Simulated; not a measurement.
**GaN (F-43m) at 2 levels of theory**

One geometry, relaxed with PBE; plane waves with PAW potentials, scalar-relativistic. No spin polarisation. Gaps are the least over mesh and band path; pressure is positive in compression, and isn't given for hybrids.

```yaml
crystal:
  lattice:
    - [0.00000, 2.27405, 2.27405]
    - [2.27405, 0.00000, 2.27405]
    - [2.27405, 2.27405, 0.00000]
  atoms:
    - { symbol: Ga, position: [0.25000, 0.25000, 0.25000] }
    - { symbol: N, position: [0.00000, 0.00000, 0.00000] }
```

```tsv
level	cutoff (eV)	k mesh	gap (eV)	pressure (GPa)
PBE	420	10×10×10	1.54	0.0
```

Question: What comes out on the same cell with HSE06?

Answer:
| level | cutoff (eV) | k mesh | gap (eV) | pressure (GPa) |
| --- | --- | --- | --- | --- |
| HSE06 | 420 | 6×6×6 | 2.76 | - |

The cell was found from a structure generator's guess, not taken from experiment.

Wall times with 2 atoms in the input, where recorded: PBE cell relaxation, 3.4 s; PBE single point, 20 s; HSE06 single point, 2.1 min. They ran on one thread of Arm Neoverse V2. This isn't a like-for-like benchmark. The hosts were shared, and the program was a development build.
